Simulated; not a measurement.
Structure: Ga₂AsN, ordered on the zincblende lattice (P-4m2) with 8 atoms a cell, at its r2SCAN minimum. The symmetry is P-4m2 (No. 115, tetragonal); a = 3.633 Å, c = 9.878 Å in the conventional setting, 16.30 Å³ an atom. N has 4 Ga at 2.03–2.07 Å; Ga has 4 N at 2.03 Å; Ga has 2 N at 2.07 Å and 2 As at 2.37 Å; As has 4 Ga at 2.36–2.37 Å; Ga has 4 As at 2.36 Å.

```
CELL_PARAMETERS angstrom
3.63321 0.00000 0.00000
0.00000 3.63321 0.00000
0.00000 0.00000 9.87788
ATOMIC_POSITIONS crystal
N 0.50000 0.00000 0.09186
Ga 0.50000 0.50000 0.00000
N 0.00000 0.50000 0.90814
Ga 0.00000 0.00000 0.80753
As 0.50000 0.00000 0.65303
Ga 0.50000 0.50000 0.50000
As 0.00000 0.50000 0.34697
Ga 0.00000 0.00000 0.19247
```

The questions ask for values computed with an electronic-structure code on this geometry. The calculation is non-magnetic, and the structure need not be a phase that has been made.

(1) What gap does PBE give, and where are the band edges?

(2) What does PBE+SOC give for the gap (8×8×4 mesh)?

(3) What does r2SCAN give for the gap (8×8×4 mesh)?

(4) Estimate the gap with HSE06 on 4×4×2.

(5) Roughly how does the cost of the PBE+SOC run (8×8×4) compare with r2SCAN's (8×8×4)?

(6) What do these levels agree on?

## Answers

(1) PBE gives a gap of zero: filled and empty bands touch at Γ.

(2) With PBE+SOC the valence top lies at Γ–Z (0.50 of the way from Γ) and the conduction bottom at Γ–Z (0.10 of the way from Γ), 0.05 eV higher; the smallest vertical gap, at Γ–Z (0.10 of the way from Γ), is 0.16 eV. (This is within a few times the smearing of 0.02 eV, so the filling near the edges can be smeared.)

(3) With r2SCAN the gap is 0.16 eV and direct, at Γ.

(4) HSE06 gives a direct gap of 0.62 eV at Γ.

(5) About 4 times as much (7 core-minutes against 110 core-seconds, on 4 threads of Arm Neoverse V1 (shared host)).

(6) The levels disagree on the kind of gap: direct with r2SCAN, HSE06; indirect with PBE+SOC; zero gap with PBE.

Only the levels marked +SOC include spin-orbit coupling.

Gaps or overlaps of about a tenth of an eV are at the limit of these meshes: between the points read a gap can be smaller or closed.

The meshes of the hybrids are coarse, so their gaps aren't converged to the digits shown.

Small gaps with spin-orbit coupling can be splittings of inverted bands, not the fundamental gap; semilocal functionals often invert bands that the real crystal keeps in order.

Gaps under 0.1 eV (PBE+SOC) can't be told from a closed one: the bands may be in normal order or already inverted, which a gap's size doesn't show.
